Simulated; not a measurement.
Relaxed sheet of LuClO:

```
CELL_PARAMETERS angstrom
3.69710 0.00000 0.00000
0.00000 3.69710 0.00000
0.00000 0.00000 34.00000
ATOMIC_POSITIONS crystal
Lu 0.00000 0.50000 0.53363
Lu 0.50000 0.00000 0.46637
O 0.00000 0.00000 0.50000
O 0.50000 0.50000 0.50000
Cl 0.50000 0.00000 0.57757
Cl 0.00000 0.50000 0.42243
```

These are results of an electronic-structure code, DFT PBE+D3(BJ), scalar-relativistic, plane waves, PAW, not measurements. Cutoff 420 eV; k points 6×6×1 on the computed 6-atom cell (Γ-centred); Gaussian smearing, width 0.02 eV; no spin polarisation. No periodic images along c.

Atoms relax at each strain; gaps are the least on the k mesh and, where one was run, the band path; stress is positive in compression. Unstrained, the thickness is 5.275 Å; its gap was read on the k mesh alone and doesn't compare with the rows, so it is left out.

Question: How does it respond to biaxial strain?

Answer: 
```tsv
strain (%)	ΔE (meV/cell)	σxx (N/m)	σyy (N/m)	gap	thickness (Å)
-4	228.9	7.34	7.34	4.42 eV	5.432
-2	54.4	3.34	3.34	4.51 eV	5.349
+2	49.0	-2.74	-2.74	4.64 eV	5.199
+4	185.2	-4.92	-4.92	4.65 eV	5.121
+7	518.2	-7.20	-7.20	4.37 eV	4.988
```

Spin-orbit coupling is left out, which matters for the bands of heavy elements. The sheet is a generated trial structure of the MOX type, which may not exist.

The stresses at ±2 % give slopes of 152 (xx) and 152 N/m (yy), which are C11 + C12 and C22 + C12 of the sheet. The energy agrees: (ΔE₊ + ΔE₋)/(ε²·A) with A = 13.67 Å² is 303 N/m, against their sum of 304 N/m. Compression by 2 % costs more than stretching (54 against 49 meV), the usual anharmonicity of bonds.

Wall times with 6 atoms in the input, where recorded: PBE+D3(BJ) cell relaxation, 9.5 s; PBE+D3(BJ) relaxation (5 runs), 21 to 27 s each. They ran on 4 threads of Arm Neoverse V2. Launch command: `dft run input.yaml --threads 4 --pin off --max-ram 10240MiB --backend cpu --events-out ev --progress --plain --runs-dir out`. Each time covers all that its run computed. The hosts were shared, and the program was a development build.
